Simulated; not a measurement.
BeSe (h-MgO type) (no longer in that coordination) at its r2SCAN geometry, run at 4 levels of theory. Note: simulated data, non-magnetic, for a generated structure that need not be the stable one.

The LDA input:
```yaml
crystal:
  lattice:
    - [3.6677634803, 0.0, 0.0]
    - [-1.8338817401, 3.176376349, 0.0]
    - [0.0, 0.0, 7.408289147]
  atoms:
    - { symbol: Be, position: [0.3333333333, 0.6666666667, 0.25] }
    - { symbol: Be, position: [0.6666666667, 0.3333333333, 0.75] }
    - { symbol: Se, position: [0.6666666667, 0.3333333333, 0.25] }
    - { symbol: Se, position: [0.3333333333, 0.6666666667, 0.75] }
kpoints:
  mp_grid: { grid: [12, 12, 4] }
  band_path:
    path:
      - [0.0, 0.0, 0.0]
      - [0.5, 0.0, 0.0]
      - [0.3333333333, 0.3333333333, 0.0]
      - [0.0, 0.0, 0.5]
      - [0.5, 0.0, 0.5]
      - [0.3333333333, 0.3333333333, 0.5]
      - [0.2333333333, 0.2333333333, 0.0]
      - [0.5, 0.0, 0.3]
      - [0.0, -0.5, 0.25]
    npoints: 1
hamiltonian:
  xc: lda
scf:
  occupations: { method: fixed }
  n_extra_bands: 5
output:
  forces: true
  stress: true
  eigenvalues: true
```

Main results, then, where recorded, the levels near the gap in eV from the Fermi energy (columns number the bands from 0), one row a point of the path (Γ, M, K, A, L, H, K–Γ (0.30), L–M (0.40), L–M (0.50)):
```
Crystal: 4 atoms, lattice volume = 86.308 Å³
Symmetry: 24 space group operations
Space group: P63/mmc (ITA 194)
```
```
Basis set: ecut = 420 eV, 1705 PW (Γ)
k-points: 57 of 576
SCF converged after 7 iterations
Free energy (F): -10945.123472 eV
Fermi energy:    3.708828 eV
--- Stress (GPa, compression-positive) ---
       -2.968472       0.000000       0.000000
        0.000000      -2.968472       0.000000
        0.000000       0.000000      -1.510905
  P = ⅓ Tr σ = -2.4826 GPa (-24.826 kbar)
```
```tsv
band_15	band_16	band_17	band_18	band_19	band_20
-0.712	-0.657	-0.657	3.567	4.710	5.658
-2.026	-1.299	-0.160	3.485	4.064	4.489
-3.748	-0.513	-0.513	4.278	4.278	5.699
-0.752	-0.752	-0.752	4.691	4.691	5.837
-2.161	-0.560	-0.560	3.443	3.443	4.378
-3.955	-0.208	-0.208	3.472	3.472	6.925
-2.801	-1.639	0.017	4.066	5.254	6.403
-2.083	-0.979	-0.249	3.209	4.122	4.196
-2.067	-1.070	-0.210	3.236	4.153	4.325
```

LDA gives an indirect gap of 3.19 eV, from K–Γ (0.30 of the way from K) to L–M (0.40 of the way from L); the least direct gap is 3.45 eV at L–M (0.50 of the way from L).

r2SCAN. Against the first input these blocks differ (the band path and keys that only write files left aside):
```yaml
hamiltonian:
  xc: r2scan
```

```
Basis set: ecut = 500 eV, 2187 PW (Γ)
k-points: 57 of 576
SCF converged after 7 iterations
Free energy (F): -11145.834816 eV
Fermi energy:    3.660432 eV
--- Stress (GPa, compression-positive) ---
        0.007476       0.000000       0.000000
        0.000000       0.007476       0.000000
        0.000000       0.000000      -0.005599
  P = ⅓ Tr σ = 0.0031 GPa (0.031 kbar)
```
```tsv
band_15	band_16	band_17	band_18	band_19	band_20
-0.689	-0.639	-0.639	4.494	5.529	6.282
-2.045	-1.247	-0.143	4.170	4.694	5.200
-3.790	-0.478	-0.478	5.024	5.024	6.314
-0.737	-0.737	-0.737	5.574	5.574	6.464
-2.182	-0.537	-0.537	4.141	4.141	5.035
-3.996	-0.209	-0.209	4.225	4.225	7.586
-2.834	-1.578	0.016	4.847	5.960	7.269
-2.102	-0.937	-0.240	3.913	4.802	4.858
-2.086	-1.025	-0.201	3.938	4.788	5.033
```

With r2SCAN the valence top lies at K–Γ (0.30 of the way from K) and the conduction bottom at L–M (0.40 of the way from L), 3.90 eV higher; the smallest vertical gap, at L–M (0.50 of the way from L), is 4.14 eV. The mean stress is close to zero (0.00 GPa).

HSE06. Against the first input these blocks differ (the band path and keys that only write files left aside):
```yaml
kpoints:
  mp_grid: { grid: [6, 6, 2] }
hamiltonian:
  xc: hse06
```

```
Basis set: ecut = 420 eV, 1705 PW (Γ)
k-points: 14 of 72
Exchange kernel: α = 0.2500, screened, ω = 0.2079 Å⁻¹, Wigner–Seitz truncation, v(0) = 1039.3759 eV·Å³, q-mesh 6×6×2
hybrid outer 1: dexx = +7.291e-3 eV, tail = 8.14e-5 eV
hybrid outer 2: dexx = +3.956e-7 eV, tail = 1.76e-8 eV, Δε = 2.71e-3 eV
hybrid SCF converged: 2 outer / 11 inner (+2 warm-up)
Free energy (F): -11129.554432 eV
Fermi energy:    3.269895 eV
--- Stress (GPa, compression-positive) ---
       -0.381712       0.000000       0.000000
        0.000000      -0.381712       0.000000
        0.000000       0.000000       0.216892
  P = ⅓ Tr σ = -0.1822 GPa (-1.822 kbar)
```
```tsv
band_15	band_16	band_17	band_18	band_19	band_20
-0.716	-0.626	-0.626	4.899	6.011	6.896
-2.107	-1.299	-0.104	4.646	5.206	5.703
-3.946	-0.467	-0.467	5.509	5.509	6.871
-0.730	-0.730	-0.730	6.048	6.048	7.087
-2.252	-0.535	-0.535	4.600	4.600	5.551
-4.161	-0.182	-0.182	4.665	4.665	8.158
-2.939	-1.649	0.057	5.316	6.500	7.795
-2.168	-0.965	-0.215	4.368	5.301	5.354
-2.151	-1.060	-0.172	4.396	5.303	5.521
```

The HSE06 gap is indirect, 4.31 eV (K–Γ (0.30 of the way from K) to L–M (0.40 of the way from L)), below the direct gap of 4.57 eV at L–M (0.50 of the way from L). The mean stress, -0.2 GPa, is small, and the program warns that its thresholds are loose for a hybrid's stress.

Q: In the first input these blocks are replaced (the band path and keys that only write files left aside):
```yaml
crystal:
  host: atoms
kpoints:
  mp_grid: { grid: [6, 6, 2] }
hamiltonian:
  xc:
    exchange: pbe
    correlation: pbe
    exx: { coeff: inverse_dielectric }
```
What comes out?

A:
```
ε∞ on k-mesh 6×6×4 of a primitive cell: xx 5.3437, yy 5.3437, zz 4.1676; 3/Tr ε∞, of that cell with its empty space = 0.20195202360662923
Basis set: ecut = 420 eV, 1705 PW (Γ)
k-points: 14 of 72
hybrid outer 1: dexx = +5.533e-3 eV, tail = 4.48e-5 eV
hybrid outer 2: dexx = +3.261e-7 eV, tail = 3.48e-8 eV, Δε = 2.85e-3 eV
hybrid SCF converged: 2 outer / 10 inner (+2 warm-up)
Free energy (F): -11128.828937 eV
Fermi energy:    3.097105 eV
--- Stress (GPa, compression-positive) ---
       -0.167028       0.000000       0.000000
        0.000000      -0.167028       0.000000
        0.000000       0.000000       0.198492
  P = ⅓ Tr σ = -0.0452 GPa (-0.452 kbar)
```
```tsv
band_15	band_16	band_17	band_18	band_19	band_20
-0.721	-0.619	-0.619	5.250	6.368	7.271
-2.094	-1.308	-0.107	5.033	5.593	6.080
-3.931	-0.473	-0.473	5.893	5.893	7.259
-0.722	-0.722	-0.722	6.399	6.399	7.461
-2.239	-0.537	-0.537	4.984	4.984	5.934
-4.147	-0.179	-0.179	5.044	5.044	8.545
-2.929	-1.664	0.058	5.695	6.890	8.162
-2.155	-0.973	-0.212	4.744	5.692	5.741
-2.138	-1.068	-0.169	4.772	5.688	5.913
```
The DDH-PBE0 gap is indirect, 4.69 eV (K–Γ (0.30 of the way from K) to L–M (0.40 of the way from L)), below the direct gap of 4.94 eV at L–M (0.50 of the way from L). The mean stress, 0.0 GPa, is small, and the program warns that its thresholds are loose for a hybrid's stress.

The hybrids run on coarser meshes, which limits their stresses and small splittings of levels.

Totals of different functionals can't be compared.

The runs are scalar-relativistic, without spin-orbit coupling.

The meshes of the hybrids are coarse, so their gaps aren't converged to the digits shown.

Timing: 8 timed runs behind this (inputs of 4 atoms) took 10 s to 6.8 min of wall time each (median 1.9 min), on 2 threads (processor not recorded). Of these: LDA single point, 10 s; PBE band structure, 25 s; r2SCAN single point, 35 s; r2SCAN relaxation, 1.8 min; PBE relaxation, 3.6 min; HSE06 single point, 6.8 min. This isn't a like-for-like benchmark. The program was a development build.
